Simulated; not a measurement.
Computed with an electronic-structure code, DFT PBE, scalar-relativistic, plane waves, PAW. Cutoff 420 eV, Γ-centred meshes of about 0.25 Å⁻¹ or finer for metals and 0.3 Å⁻¹ for insulators (2π included), Gaussian smearing. No spin polarisation.

Relaxed structures of AlMoW3, with energies over the first row. Coordination counts all near atoms (those within 1.25 times the shortest distance at each site; a plus sign parts nearer from farther groups; a slash parts the counts of unlike sites).

```json
{"#": "1", "form": "R3m", "sites": "Al 3a; Mo 3a; W 3a, 3a, 3a", "V (Å³/atom)": "15.8", "coordination": "Al 14, Mo 8+6, W 14/8+6", "ΔE (meV/atom)": "0"}
{"#": "2", "form": "I4mm", "sites": "Al 2a; Mo 2a; W 2a, 2a, 2a", "V (Å³/atom)": "15.8", "coordination": "Al 14, Mo 14, W 14/8+6", "ΔE (meV/atom)": "109"}
```

A further structure, relaxed alike:

```xyz
5
Lattice="-1.6109 1.6109 7.6318 1.6109 -1.6109 7.6318 1.6109 1.6109 -7.6318" Properties=species:S:1:pos:R:3 pbc="T T T"
Al    0.0000    0.0000    0.0097
Mo    0.0000    0.0000    9.1863
W     0.0000    0.0000    2.9810
W     0.0000    0.0000    6.0769
W     0.0000    0.0000   12.2734
```

**Question.** Place it among the others.

**Answer.** It falls between rows 1 and 2, 57 meV/atom above row 1, with space group I4mm (No. 107) and 15.8 Å³/atom. Counting all near atoms, this cell and row 1 both have Al 14, Mo 8+6, W 14/8+6. Around Al lie 4 Mo at 2.75 Å, 4 W at 2.76 Å, 2 W at 2.97–3.00 Å and 4 Al at 3.22 Å; Mo is surrounded by 4 W at 2.69 Å, 4 Al at 2.75 Å, 2 W at 3.09–3.11 Å and 4 Mo at 3.22 Å; W on its first site has 4 Mo at 2.69 Å, 4 W at 2.82 Å, 1 Al at 2.97 Å and 5 W at 3.10–3.22 Å; W on its second site is surrounded by 4 W at 2.69 Å, 4 Al at 2.76 Å, 5 W at 3.10–3.22 Å and 1 Mo at 3.11 Å; 1 more site not described.

These runs have no spin–orbit coupling, which can matter for W. Trial moments fell under 0.15 μB along the way in R3m and I4mm; another start might hold them. With atoms moved at random, row 1 came back. Row 2 and the further cell had no clear such test and can be saddle points.

Wall time of the runs, where recorded: PBE single point (3 runs, 5 atoms), 38 to 71 s each on one thread; PBE cell relaxation (3 runs, 5 atoms), 5.2 to 6.3 min each on one thread; PBE phonon run, 11 min on 3 threads. They ran on Intel Xeon Platinum 8259CL (Skylake/Cascade Lake). Launch command of the longest: `dft run input.yaml --threads 3 --pin off --max-ram 7680MiB --backend cpu --events-out ev --progress --plain --runs-dir out`. This isn't a like-for-like benchmark. The hosts were shared with other jobs. The program was a development build.
